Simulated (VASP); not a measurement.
Runs of VASP 6.6.1 on CsBr. The structure is cubic, space group Fm-3m (No. 225). The conventional cell has a = 7.386 Å, b = 7.386 Å, c = 7.386 Å, α = 90.00°, β = 90.00°, γ = 90.00°. Cs (site symmetry m-3m) is surrounded by 6 Br at 3.69 Å. Br (site symmetry m-3m) is surrounded by 6 Cs at 3.69 Å. The cell was built by a generator and needn't be a form met in nature.

```tsv
task	cell	k mesh	cutoff (eV)	smearing	gap on the mesh (eV)	pressure (GPa)	relaxed volume (Å³/atom)
single point	Fm-3m, 50.37 Å³/atom	6 × 6 × 6	520	fermi-dirac 0.1 eV	4.27	0.0	-
relaxation of cell and atoms	relaxed	6 × 6 × 6	600	fermi-dirac 0.1 eV	4.25	0.0	50.72
relaxation of cell and atoms	relaxed	5 × 5 × 5	600	fermi-dirac 0.1 eV	4.25	0.0	(a)
relaxation of cell and atoms	relaxed	5 × 5 × 5	600	methfessel-paxton 0.005 eV	4.26	0.0	50.51
single point	Fm-3m, 50.37 Å³/atom	5 × 5 × 5	520	fermi-dirac 0.1 eV	4.27	0.0	-
```

Alike in all rows: level PBE; potentials or basis VASP PAW PBE potentials, release 64 (Cs_sv, Br); no spin polarisation.

Task: Estimate the missing entries.

Result: (a) 50.66.

Caveats: spin-orbit coupling is left out, which moves the levels of the heavy elements.

A k mesh can miss the band edges, and the runs leave out spin-orbit coupling on Br, Cs.

Wall time of the runs with 2 atoms in the input: PBE single point (2 runs), 14 to 15 s each; PBE cell relaxation (3 runs), 33 to 38 s each. They ran on one MPI rank of AMD EPYC 9R45 (Zen 5). Launch command: `mpirun -np 1 vasp_std > vasp.out`. The times give a sense of scale, and aren't a controlled comparison. The hosts were shared with other jobs, which can slow a run.
